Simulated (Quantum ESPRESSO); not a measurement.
TiTe: zone-centre phonons under several settings

```xyz
2
Lattice="0.0000 3.3106 3.3106 3.3106 0.0000 3.3106 3.3106 3.3106 0.0000" Properties=species:S:1:pos:R:3 pbc="T T T"
Ti    0.0000    0.0000    0.0000
Te    1.6553    1.6553    1.6553
```

The cell comes from a database or a generator and needn't be the stable form of this composition.

All runs used Quantum ESPRESSO 7.5; k mesh 5 × 5 × 5; relaxed cell; no spin polarisation; cutoff 612 eV; occupations cold, width 0.2 eV.

```csv
level,potentials,volume (Å³/atom),lowest optical mode without the field (cm⁻¹)
LDA,GBRV 1.5 LDA,28.39,252
PBE,GBRV 1.5 PBE,30.48,233
PBEsol,GBRV 1.5 PBEsol,?,?
BLYP,GBRV 1.5 PBE,32.22,220
RPBE,GBRV 1.5 PBE,31.36,224
AM05,GBRV 1.5 PBE,29.38,242
vdW-DF-cx,GBRV 1.5 PBE,29.45,247
```

Question: What stands in the row left open?

Answer: Volume 29.19 Å³/atom; lowest optical mode without the field 245 cm⁻¹.

Caveats: the mesh is thin for the phonons of a metal; the volume moved by over 15 % at a fixed basis, so the end points are rough (some runs); the potentials were made for another functional, which shifts forces and pressure (some runs).

For the row left open. Caveat: the k mesh is coarse; the mesh is thin for the phonons of a metal; the volume moved by over 15 % at a fixed basis, so the end points are rough.

Wall times: LDA phonon run, 4.3 min; PBEsol phonon run, 4.6 min; AM05 phonon run, 4.7 min; PBE phonon run, 4.7 min; RPBE phonon run, 4.8 min; BLYP phonon run, 5.3 min; vdW-DF-cx phonon run, 10 min. They ran on one thread of Arm Neoverse V1. The times give a sense of scale, and aren't a controlled comparison. The hosts were shared with other jobs, which can slow a run.
